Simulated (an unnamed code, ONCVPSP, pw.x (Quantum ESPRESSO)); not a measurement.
## protactinium (Pa) (fcc): variants of one ONCV potential in the solid

| Quantity | Value |
| --- | --- |
| Element | Pa (Z = 91) |
| Generator | ONCVPSP 4.0.1.1 (patched build) |
| Type | optimised norm-conserving Vanderbilt (ONCV) |
| Functional | PBE |
| Relativity | scalar-relativistic |
| Frozen core | [Xe] 4f14 5d10 |
| Valence charge | 13 |
| Reference configuration | 5f2 6s2 6p6 6d1 7s1 (charge +1) |
| Partial waves | 6s+7s: rc 2.20 bohr, ncon 3, nbas 7, qcut 5.9 1/bohr, 2 projectors; 6p: rc 2.50 bohr, ncon 3, nbas 6, qcut 5.4 1/bohr, 1 projector; 6d: rc 3.10 bohr, ncon 4, nbas 8, qcut 2.7 1/bohr, 2 projectors, debl 1.5 Ha; 5f: rc 1.70 bohr, ncon 4, nbas 8, qcut 9.2 1/bohr, 2 projectors, debl 0.8 Ha |
| Local potential | polynomial inside 1.65 bohr (lpopt 3, dvloc0 0 Ha) |
| Core correction | Teter function, fcfact 4.25, rcfact 1.7 |

Crystal test: fcc Pa in pw.x 7.5, no spin, 12³ k-points, Fermi–Dirac smearing 0.01 Ry, cutoffs set for each file from its atomic test. The reference is all-electron LAPW (unnamed code) with the same functional, mesh and smearing; V0 and B0 come from Birch–Murnaghan fits to the pressures at five volumes. Errors are pseudo minus all-electron; Δ is the rms difference of the E(V) curves that follow from these fits, minima aligned, over ±6 % about the mean V0. Mesh and smearing are coarse, so the numbers serve the comparison and aren't converged zero-temperature values; the lattice is a test structure that the element need not adopt.

All-electron: a0 = 4.665 Å (V0 = 25.38 Å³/atom), B0 = 92.7 GPa.

Base: This is a poor potential for the solid.

2 further variants are left out: they gave no file fit for a test, a broken result, the same result as the base, or pressures whose basis-set error rivals the error shown.

```
    change  cutoffs (Ry)       pw.x  a0 (Å)  a0 error (%)  B0 error (%)  Δ (meV/atom)  mean pressure error (GPa)
      base        95/380  converged   4.698         +0.70          -5.3          10.6                      +1.94
s: rc 2.38        95/380  converged   4.698         +0.70          -5.1          10.5                      +1.93
s: rc 3.22        95/380  converged   4.697         +0.68          -4.4          10.2                      +1.89
```

Problem. Give the row for: s: rc 2.68.

Solution. pw.x: converged; mean pressure error (GPa): +1.93; a0 (Å): 4.698; a0 error (%): +0.69; B0 error (%): -4.7; Δ (meV/atom): 10.4.

Time and hardware: 4 of the runs behind this (ONCVPSP) took 7.9 to 8.5 s of wall time each, on one thread of Arm Neoverse N1. Launch command: `oncvpsp.x < Pa.dat > Pa.out`. The hosts were shared, so the times are rough.
